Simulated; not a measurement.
Computed with an electronic-structure code, DFT PBE, scalar-relativistic, plane waves, PAW. All cells share a 420 eV cutoff and Γ-centred k meshes spaced at most about 0.3 Å⁻¹ (about 0.25 or finer for metals, 2π included). No spin polarisation.

All energies are static (0 K, no zero-point motion).

Question: Order these relaxed structures of ZnCd2Se3 by energy, lowest first, with the energy over the lowest of them.
A.

```cif
data_structure
_symmetry_space_group_name_H-M 'P3m1'
_symmetry_Int_Tables_number 156
_cell_length_a 4.2617
_cell_length_b 4.2617
_cell_length_c 21.0997
_cell_angle_alpha 90.000
_cell_angle_beta 90.000
_cell_angle_gamma 120.000
_cell_volume 331.87
loop_
_atom_site_label
_atom_site_type_symbol
_atom_site_symmetry_multiplicity
_atom_site_Wyckoff_symbol
_atom_site_fract_x
_atom_site_fract_y
_atom_site_fract_z
_atom_site_occupancy
Zn1 Zn 1 a 0.00000 0.00000 0.99282 1
Zn2 Zn 1 c 0.66667 0.33333 0.84009 1
Cd1 Cd 1 a 0.00000 0.00000 0.33088 1
Cd2 Cd 1 a 0.00000 0.00000 0.67806 1
Cd3 Cd 1 c 0.66667 0.33333 0.15734 1
Cd4 Cd 1 c 0.66667 0.33333 0.50434 1
Se1 Se 1 a 0.00000 0.00000 0.11065 1
Se2 Se 1 a 0.00000 0.00000 0.45751 1
Se3 Se 1 a 0.00000 0.00000 0.80510 1
Se4 Se 1 c 0.66667 0.33333 0.28401 1
Se5 Se 1 c 0.66667 0.33333 0.63095 1
Se6 Se 1 c 0.66667 0.33333 0.95824 1
```

B.

```cif
data_structure
_symmetry_space_group_name_H-M 'P6/mmm'
_symmetry_Int_Tables_number 191
_cell_length_a 6.8863
_cell_length_b 6.8863
_cell_length_c 4.0142
_cell_angle_alpha 90.000
_cell_angle_beta 90.000
_cell_angle_gamma 120.000
_cell_volume 164.86
loop_
_atom_site_label
_atom_site_type_symbol
_atom_site_symmetry_multiplicity
_atom_site_Wyckoff_symbol
_atom_site_fract_x
_atom_site_fract_y
_atom_site_fract_z
_atom_site_occupancy
Zn1 Zn 1 b 0.00000 0.00000 0.50000 1
Cd1 Cd 2 d 0.66667 0.33333 0.50000 1
Se1 Se 3 f 0.00000 0.50000 0.00000 1
```

C.

```cif
data_structure
_symmetry_space_group_name_H-M 'I-4m2'
_symmetry_Int_Tables_number 119
_cell_length_a 4.2541
_cell_length_b 4.2541
_cell_length_c 18.2688
_cell_angle_alpha 90.000
_cell_angle_beta 90.000
_cell_angle_gamma 90.000
_cell_volume 330.62
loop_
_atom_site_label
_atom_site_type_symbol
_atom_site_symmetry_multiplicity
_atom_site_Wyckoff_symbol
_atom_site_fract_x
_atom_site_fract_y
_atom_site_fract_z
_atom_site_occupancy
Zn1 Zn 2 b 0.50000 0.50000 0.00000 1
Cd1 Cd 4 e 0.50000 0.50000 0.33805 1
Se1 Se 4 f 0.50000 0.00000 0.42652 1
Se2 Se 2 c 0.00000 0.50000 0.25000 1
```

Answer: C (0 meV/atom), A (12 meV/atom), B (802 meV/atom). Forms: C I-4m2; A P3m1; B P6/mmm. Counting Se atoms around Cd and Zn (those within 1.25 times the shortest such distance or 1.15 times the sum of covalent radii, 1.27 where that leaves under three; the shortest distance is added where it exceeds 1.18 times the sum of covalent radii): C has Zn 4, Cd 4; A has Zn 4, Cd 4; B has Zn 12 from 4.0 Å, Cd 6. All come from invented guesses. Shaken at random and relaxed again, A came back.

The k mesh leaves some 4 meV/atom of noise in the energy of each metallic cell. Cells without such a test can be saddle points. Some candidate types were left out of the draw beforehand, so a known form may be missing.
